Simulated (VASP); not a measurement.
# NaF: kinetic-energy density

NaF, Fm-3m (no. 225), 2 atoms in the cell. PBE; PAW potentials Na_pv, F (PBE set).

## Input

INCAR:
```
PREC = Accurate
ENCUT = 520
EDIFF = 1E-7
ISMEAR = 0
SIGMA = 0.02
LREAL = F
LASPH = T
ALGO = Normal
NELM = 100
ISIF = 2
LWAVE = F
LCHARG = T
LTAU = T
```

KPOINTS:
```
k-points
0
Gamma
  8 8 8
```

POSCAR:
```
NaF
1.0
    0.0000000000      2.3200000000      2.3200000000
    2.3200000000      0.0000000000      2.3200000000
    2.3200000000      2.3200000000      0.0000000000
Na F
1 1
Direct
    0.0000000000      0.0000000000      0.0000000000
    0.5000000000      0.5000000000      0.5000000000
```

Commands:
```
cat potpaw_PBE.64/Na_pv/POTCAR potpaw_PBE.64/F/POTCAR > POTCAR
mpirun -np 1 vasp_std > vasp.out
```

## Result

- Kinetic energy of the pseudo orbitals (eV): 319.47

VASP 6.6.1 took 13 s on 1 core (AMD EPYC 7R32 (Zen 2)), a shared host.
